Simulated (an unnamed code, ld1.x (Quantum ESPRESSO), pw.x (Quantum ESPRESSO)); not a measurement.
# From atom to crystal: PAW potential for O

O (Z = 8), PAW, made with ld1.x (Quantum ESPRESSO) 7.5 (PBE, scalar-relativistic). Core [He], reference 2s2 2p4. Waves: 2s (bound): rcut 0.75, rcutus 0.90 bohr; 2s channel at 2.35 Ry: rcut 0.75, rcutus 0.90 bohr; 2p (bound): rcut 1.35, rcutus 1.85 bohr; 2p channel at -0.25 Ry: rcut 1.35, rcutus 1.85 bohr; 3d channel at 0.1 Ry: rc 1.80 bohr. Local part: the d channel. Core correction: a·sin(br)/r model core inside 0.55 bohr. Augmentation charge: BG, radius 0.70 bohr.

Atomic tests: cutoffs needed: 21 Ry and 40 Ry (the cutoffs (Ry, on a coarse ladder) from which the occupation-weighted sum of valence levels, in a spherical-Bessel basis at the reference potential, stays within 10 and 1 mRy of its value at 400 Ry); ghost test: no extra level below or beside the all-electron valence levels (s, p, d, f tested) (spherical-Bessel basis up to 400 Ry, 20 bohr box); largest excitation error: +78 meV (all-electron minus pseudo) for 2s2 2p1, out of 7 test configurations.

Crystal test: fcc O in pw.x 7.5, no spin, 18³ k-points, Fermi–Dirac smearing 0.01 Ry, cutoffs 50/420 Ry. The reference is all-electron LAPW (unnamed code) with the same functional, mesh and smearing; V0 and B0 come from Birch–Murnaghan fits to the pressures at five volumes. Errors are pseudo minus all-electron; Δ is the rms difference of the E(V) curves that follow from these fits, minima aligned, over ±6 % about the mean V0. Mesh and smearing are coarse, so the numbers serve the comparison and aren't converged zero-temperature values; the lattice is a test structure that the element need not adopt. Spin polarisation is left out.

```json
{"V (Å³/atom)": "7.639", "P all-electron (GPa)": "8.07", "P pseudo (GPa)": "107.48"}
{"V (Å³/atom)": "7.840", "P all-electron (GPa)": "3.82", "P pseudo (GPa)": "113.43"}
{"V (Å³/atom)": "8.041", "P all-electron (GPa)": "0.14", "P pseudo (GPa)": "104.35"}
{"V (Å³/atom)": "8.242", "P all-electron (GPa)": "-3.03", "P pseudo (GPa)": "109.16"}
{"V (Å³/atom)": "8.443", "P all-electron (GPa)": "-5.77", "P pseudo (GPa)": "140.76"}
```

All-electron: a0 = 3.181 Å (V0 = 8.05 Å³/atom), B0 = 135.7 GPa.

Pseudopotential: converged, but broken (pressure over 100 GPa off). The pressure does not cross zero within the volumes sampled, so no fit is given. The pseudo pressure rises with volume over part of the range, a mechanical instability. A pressure error of this size marks a broken potential; the numbers have no physical meaning.

Question: At the middle volume, how do free energy and pressure move when the wave cutoff is lowered (ecutrho held at 420 Ry)?

Answer:

| cutoff (Ry) | shift of F (meV/atom) | shift of P (GPa) |
| --- | --- | --- |
| 22 | +122.0 | -12.55 |
| 30 | +36.5 | -0.63 |
| 40 | +10.5 | -1.01 |

The run at the middle volume (195 k-points, 21 iterations) took about 10 s on one core of a shared host (Neoverse-V2, 32 threads, 247 GiB, load 27).
